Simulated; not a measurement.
Crystal: NaVSe2.

```
Na V Se
1.0
     1.92591    1.11192    6.99179
    -1.92591    1.11192    6.99179
     0.00000   -2.22385    6.99179
Na V Se
1 1 2
Direct
  0.50000 0.50000 0.50000
  0.00000 0.00000 0.00000
  0.26670 0.26670 0.26670
  0.73330 0.73330 0.73330
```

The cell comes from a database or a generator and needn't be the stable form of this composition.

Base run:

```yaml
Program: an electronic-structure code
Functional: LDA
Potentials_or_basis: built-in PAW
Cutoff: "420 eV (not typed: the program's choice for these potentials)"
k_mesh: 6 × 6 × 6
Occupations: gaussian, width 0.05 eV
Spin: collinear spin, program default start
Fixed_moment: 0 μB
Hubbard_terms: V d U = 8 eV
```

Its results: pressure -2.3 GPa; largest force 0.309 eV/Å.

Question: The run is repeated on the same cell with these changes: functional from LDA to PBE; hubbard terms from V d U = 8 eV to V d U = 4 eV. What comes out?

Answer: Pressure -0.1 GPa; largest force 0.328 eV/Å.

Several settings changed at once, so the effect can't be laid on one alone.

Caveats: the magnetic or orbital state may not be the lowest; the total moment is fixed, so each spin has its own Fermi level; the thresholds are loose for stress; the PAW data sets come from PBE, with cores solved anew for the run's functional, which leaves a small shift of forces and pressure (some runs).

Wall times with 4 atoms in the input: LDA+U single point, 15 min; PBE+U single point, 20 min. They ran on 2 threads of Arm Neoverse V1. Launch command: `dft run input.yaml --threads 2 --pin off --max-ram 5632MiB --backend cpu --events-out ev --progress --plain --runs-dir out`. The times give a sense of scale, and aren't a controlled comparison. The hosts were shared, and the program was a development build.
